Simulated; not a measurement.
The elements of this relaxed trial crystal are hidden behind letters.

```
lattice vectors (Å)
   3.4463    0.0000    0.0000
   0.0000    3.4463    0.0000
   0.0000    0.0000    7.2512
fractional positions
X 0.0000 0.0000 0.5000
Z 0.0000 0.0000 0.0000
Q 0.5000 0.5000 0.0000
Q 0.5000 0.5000 0.5000
Q 0.5000 0.0000 0.2936
Q 0.5000 0.0000 0.7064
Q 0.0000 0.5000 0.2936
Q 0.0000 0.5000 0.7064
```

Theory: DFT PBE, scalar-relativistic, plane waves, PAW. Settings of the last relaxation (8-atom cell): 420 eV, 8×8×4 k points, Gaussian smearing of 0.02 eV, no spin polarisation.

| Item | Value |
| --- | --- |
| Space group | P4/mmm (No. 123) |
| Conventional cell | a = 3.446 Å, c = 7.251 Å |
| Volume per atom | 10.77 Å³ |
| Density | 6.12 g/cm³ |
| Formation energy | −2.566 eV/atom |
| Gap on the 8×8×4 mesh of the 8-atom cell | 1.42 eV |

Energies are uncorrected and count from the elements' standard states at the same level.

Question: X is a d-block element of period 5, Z is a d-block element of period 5 and Q is a p-block element of period 2. Which elements are they?

Answer: X = Zr, Z = Cd, Q = F, so the formula is ZrCdF6. Density times volume gives a mean mass of 6.12 × 10.77/1.6605 = 39.7 u per atom, and this set has 39.7 u. Around Zr lie 8 F at 2.28 Å and 4 F at 2.44 Å; Cd is surrounded by 4 F at 2.44 Å and 8 F at 2.74 Å; F on a site of symmetry 4/mmm has 4 Cd at 2.44 Å and 8 F at 2.74 Å; 2 more sites not described. Swapping Zr and Cd leaves the mass as it is, so only the distances can place them.

Kohn–Sham gaps at this level usually fall short of measured ones. Symmetry constrained the relaxation, so the result can be a saddle point.

Wall-clock times with 8 atoms in the input, where recorded: PBE single point, 1.9 s; PBE cell relaxation (3 runs), 6.2 to 20 s each. They ran on one thread of Intel Xeon 6975P-C (Granite Rapids). Launch command: `dft run input.yaml --threads 1 --pin off --max-ram 2560MiB --backend cpu --events-out ev --progress --plain --runs-dir out`. Each time covers all that its run computed. The hosts were shared with other jobs. The program was a development build.
